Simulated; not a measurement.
Computed with an electronic-structure code, DFT PBE, scalar-relativistic, plane waves, PAW. Settings: cutoff 420 eV, Γ-centred meshes spaced at most about 0.3 Å⁻¹, and about 0.25 Å⁻¹ or finer for metals (2π included), Gaussian smearing. No spin polarisation in the final relaxations.

These are static total energies at zero pressure.

Compare these two cells of Al4NF, each relaxed at this level.

1.

```xyz
6
Lattice="6.4155 0.0000 0.0000 -3.2078 5.5560 0.0000 0.0000 0.0000 2.8563" Properties=species:S:1:pos:R:3 pbc="T T T"
Al    3.2078    1.8520    0.0000
Al   -1.3663    2.9152    1.4282
Al    1.3663    2.9152    1.4282
Al    0.0000    5.2817    1.4282
N     0.0000    3.7040    0.0000
F     0.0000    0.0000    0.0000
```

2.

```xyz
6
Lattice="3.6916 0.0000 0.0000 0.0000 3.6916 0.0000 0.0000 0.0000 7.8936" Properties=species:S:1:pos:R:3 pbc="T T T"
Al    1.8458    0.0000    0.0000
Al    0.0000    1.8458    0.0000
Al    0.0000    0.0000    2.6279
Al    0.0000    0.0000    5.2657
N     0.0000    0.0000    0.0000
F     1.8458    1.8458    3.9468
```

Question: Which is lower in energy, and by how much?

Answer: Cell 1 is lower, by 93 meV/atom. Cell 1 has space group P-6m2 (No. 187), 17.0 Å³/atom and no gap on its mesh; cell 2 has space group P4/mmm (No. 123), 17.9 Å³/atom and no gap. Counting F or N atoms around Al (for each partner element, those within 1.25 times its shortest distance or 1.15 times the sum of covalent radii, where it is the nearest in units of that sum or under 1.3; the shortest distance is added where it exceeds 1.18 times the sum of covalent radii; a slash parts the counts of unlike sites), cell 1 has Al 2/3 from 3.7 Å and cell 2 has Al 1 from 2.6 Å/2. The denser one is the lower, and pressure would at first widen the difference. In cell 1, Al on a site of symmetry -6m2 is surrounded by 6 Al at 2.56 Å and 2 Al at 2.86 Å; N has 6 Al at 2.13 Å; F has 2 F at 2.86 Å (long against covalent radii, as for large ions); 1 more site not described. In cell 2, Al on a site of symmetry mmm is surrounded by 2 N at 1.85 Å, 4 Al at 2.61 Å and 4 Al at 3.21 Å; N has 4 Al at 1.85 Å and 2 Al at 2.63 Å; F is surrounded by 8 Al at 2.92 Å (long against covalent radii, as for large ions); 1 more site not described. Both come from invented guesses. A third cell relaxed alike, in P-43m, lies 0.35 eV/atom below the lower of the two.

Cells relaxed within their symmetry can be saddle points.

Time and hardware: 3 of the runs behind this (PBE cell relaxation; inputs of 6 atoms) needed 50 s to 2.7 min of wall time each, on one thread of Intel Xeon at 2.5 GHz (Skylake/Cascade Lake). Launch command: `dft run input.yaml --threads 1 --pin off --max-ram 2560MiB --backend cpu --events-out ev --progress --plain --runs-dir out`. The hosts were shared, and the program was a development build.
